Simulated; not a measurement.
All numbers below come from DFT PBE, scalar-relativistic, plane waves, PAW. All cells share a 420 eV cutoff and Γ-centred k meshes spaced at most about 0.3 Å⁻¹ (about 0.25 or finer for metals, 2π included). Spin is collinear.

Each guess is relaxed in cell and atoms at zero pressure, on a coarse mesh first where it starts far from rest and then on a converged one. The steps can't lower the symmetry of the start, but it can rise. Energies are static (0 K, no zero-point motion).

Two unrelaxed guesses for YRhC4N4:

Guess 1. (collinear spin from parallel moments)

Space group P-43m (No. 215). a = 6.116 Å, b = 6.116 Å, c = 6.116 Å, α = 90.00°, β = 90.00°, γ = 90.00°
```csv
atom,site,symmetry,x,y,z
Y,1b,-43m,0.5000,0.5000,0.5000
Rh,1a,-43m,0.0000,0.0000,0.0000
C,4e,.3m,0.1809,0.1809,0.1809
N,4e,.3m,0.2914,0.2914,0.2914
```

Guess 2. (collinear spin from parallel moments)

Space group P-43m (No. 215). a = 6.101 Å, b = 6.101 Å, c = 6.101 Å, α = 90.00°, β = 90.00°, γ = 90.00°
```csv
atom,site,symmetry,x,y,z
Y,1a,-43m,0.0000,0.0000,0.0000
Rh,1b,-43m,0.5000,0.5000,0.5000
C,4e,.3m,0.1993,0.1993,0.1993
N,4e,.3m,0.3100,0.3100,0.3100
```

**Question.** Which guess leads to the lower structure, and by how much?

**Answer.** Guess 1 ends lower, by 0.32 eV/atom. Guess 1: P-43m at 22.9 Å³/atom → P-43m at 24.3 Å³/atom; Guess 2: P-43m at 22.7 Å³/atom → P-43m at 27.1 Å³/atom. The shortest distance is 1.19 Å (C–N) in the end of guess 1 and 1.17 Å (C–N) in the end of guess 2. End of guess 1. Conventional cell: a = 6.236 Å. Y is surrounded by 4 N at 2.24 Å; Rh is surrounded by 4 C at 1.98 Å; around C lie 1 N at 1.19 Å and 1 Rh at 1.98 Å; N has 1 C at 1.19 Å and 1 Y at 2.24 Å. End of guess 2. Conventional cell: a = 6.472 Å. Y has 4 C at 2.38 Å; around Rh lie 4 N at 2.05 Å; around C lie 1 N at 1.17 Å and 1 Y at 2.38 Å; around N lie 1 C at 1.17 Å and 1 Rh at 2.05 Å.

Ends held by symmetry can be saddle points. Even the lowest of the cells shown lies +0.09 eV/atom against the elements. The magnetic state reached may not be the lowest. Some types were kept out of the candidates beforehand, so the set may lack a known form.
